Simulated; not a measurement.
# RbYbO2 (NaFeO2 type): zero-pressure volume and bulk modulus with r²SCAN + D4

The task here is to estimate one member of a computed series from the others.

Program: an electronic-structure code. Level of theory: DFT r²SCAN + D4 with U = 4 eV on Yb 4f, scalar-relativistic, plane waves, PAW. These are calculated values, not measurements.

3 further runs of the same task are left out: 1 that didn't finish, 2 set aside as unsound or not needed.

**Starting point**

The structure is trigonal, space group R-3m (No. 166). The conventional cell has a = 3.413 Å, b = 3.413 Å, c = 19.202 Å, α = 90.00°, β = 90.00°, γ = 120.00°. Rb (site symmetry -3m) is surrounded by 6 O at 2.86 Å. Around Yb (site symmetry -3m) lie 6 O at 2.27 Å. O (site symmetry 3m) is surrounded by 3 Yb at 2.27 Å and 3 Rb at 2.86 Å.

Coordinates:

```
Rb Yb O
1.0
     1.70670    0.98536    6.40058
    -1.70670    0.98536    6.40058
     0.00000   -1.97072    6.40058
Rb Yb O
1 1 2
Direct
  0.50000 0.50000 0.50000
  0.00000 0.00000 0.00000
  0.27461 0.27461 0.27461
  0.72539 0.72539 0.72539
```

At PBE+U (U_eff = 6 eV on Yb 4f), an earlier run found 3.88 GPa for this cell of 16.146 Å³/atom (8×8×8 mesh), gap on the mesh 2.10 eV, moments in the atoms' spheres Yb 0.96 μB. The cell is compressed at this level.

Set-up of the first run:

input.yaml reads:

```yaml
crystal:
  lattice:
    - [1.7066964437, 0.9853616512, 6.400576013]
    - [-1.7066964437, 0.9853616512, 6.400576013]
    - [0.0, -1.9707233023, 6.400576013]
  atoms:
    - { symbol: Rb, position: [0.5, 0.5, 0.5] }
    - { symbol: Yb, position: [0.0, 0.0, 0.0], spin: 1.05 }
    - { symbol: O, position: [0.2746073659, 0.2746073659, 0.2746073659] }
    - { symbol: O, position: [0.7253926341, 0.7253926341, 0.7253926341] }
basis:
  ecutwfc: 500
  ecutrho_ratio: 4
kpoints:
  mp_grid: { grid: [8, 8, 8] }
hamiltonian:
  xc: r2scan
  dispersion: d4
  hubbard: { sites: [{ species: Yb, l: f, u_eff: 4.0 }] }
scf:
  occupations: { method: gaussian, width: 0.05 }
  lower_state_search: "off"
output:
  forces: true
  stress: true
  eigenvalues: true
  populations: true
magnetization:
  spin_polarized: true
relax:
  f_tol: 0.02
  max_steps: 40
  cell: { stress_tol: 0.2, fix: [volume] }
checkpoint:
  read: start.run
  write: ck
  compress: false
  write_wavefunctions: false
  write_every: 100000
```

start.run holds the state of a PBE+U run on this cell.

The run is started by

```
$ dft run input.yaml --threads 4 --pin off --max-ram 6144MiB --backend cpu --events-out ev --progress --plain --runs-dir out
```

Steps of the session up to this table: At the given cell; Stepping to 16.225 Å³/atom; Stepping to 16.270 Å³/atom; Volume × 0.98 of the new zero; Volume × 1.02 of the new zero; Volume × 0.96 of the new zero; Volume × 1.04 of the new zero.

One table of the session follows, with a row left open; its other results are not shown here.

It belongs to the step «Energy and pressure against volume». 

| volume (Å³/atom) | energy (meV/atom) | pressure (GPa) |
| --- | --- | --- |
| 15.619 | 8.26 | 4.22 |
| 15.944 | ? | ? |
| 16.270 | 0.00 | 0.00 |
| 16.595 | 1.84 | -1.77 |
| 16.921 | 7.09 | -3.35 |

**Question.** Estimate the row for volume (Å³/atom) = 15.944.

Worked estimate for «energy (meV/atom)». A straight line through the neighbours (15.619, 8.26) and (16.270, 0.00) gives 8.26 + (0.00 − 8.26) × (15.944 − 15.619) / (16.270 − 15.619) = 4.14; a parabola fitted to 3 rows on both sides gives 2.14.

The run gave: energy (meV/atom): 1.99; pressure (GPa): 1.99. In «energy (meV/atom)» the line misses by +2.15 and the parabola by +0.15.

Timing: 8 of the runs behind this (inputs of 4 atoms) took 32 to 68 s of wall time each (median 65 s), on 4 threads of Arm Neoverse V1. Among them: PBE+U fixed-volume relaxation, 32 s. The hosts were shared with other jobs. The program was a development build.
